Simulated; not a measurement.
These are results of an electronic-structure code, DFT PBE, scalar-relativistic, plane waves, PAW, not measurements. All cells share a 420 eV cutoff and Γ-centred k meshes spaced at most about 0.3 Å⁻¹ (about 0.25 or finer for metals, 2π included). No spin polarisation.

All energies are static (0 K, no zero-point motion).

Question: Order these relaxed structures of Si₂F₃ by energy, lowest first, with the energy over the lowest of them.
1.

```
CELL_PARAMETERS angstrom
3.90874 2.25671 2.02830
-3.90874 2.25671 2.02830
0.00000 -4.51343 2.02830
ATOMIC_POSITIONS crystal
Si 0.22446 0.22446 0.22446
Si 0.77554 0.77554 0.77554
F 0.17262 0.82738 0.00000
F 0.00000 0.17262 0.82738
F 0.82738 0.00000 0.17262
```

2.

```
CELL_PARAMETERS angstrom
3.64489 0.00000 0.00000
-1.82245 3.15657 0.00000
0.00000 0.00000 6.96508
ATOMIC_POSITIONS crystal
Si 0.66667 0.33333 0.80611
Si 0.33333 0.66667 0.19389
F 0.66667 0.33333 0.30304
F 0.33333 0.66667 0.69696
F 0.00000 0.00000 0.00000
```

Answer: 1 (0 meV/atom), 2 (275 meV/atom). Forms: cell 1 R32; cell 2 P-3m1. Counting F atoms around Si (those within 1.25 times the shortest such distance or 1.15 times the sum of covalent radii, 1.27 where that leaves under three; a plus sign parts nearer from farther groups; the shortest distance is added where it exceeds 1.18 times the sum of covalent radii): cell 1 has Si 3; cell 2 has Si 3+3 from 2.2 Å. Both come from invented guesses. The lowest form computed isn't among them: it has space group R-3m (No. 166), 14.9 Å³/atom and lies 254 meV/atom below the best shown.

Weakly bound directions are ill-defined at this level, which has no dispersion term (R32, P-3m1), and this can change margins and order among such cells. In R32, P-3m1 an odd number of electrons in the primitive cell allows no gap without spin; a larger cell or a magnetic state could open one. A magnetic state wasn't ruled out in cells without spin, among them R32, P-3m1. Cells relaxed within their symmetry can be saddle points. Some types were kept out of the candidates beforehand, so the set may lack a known form.
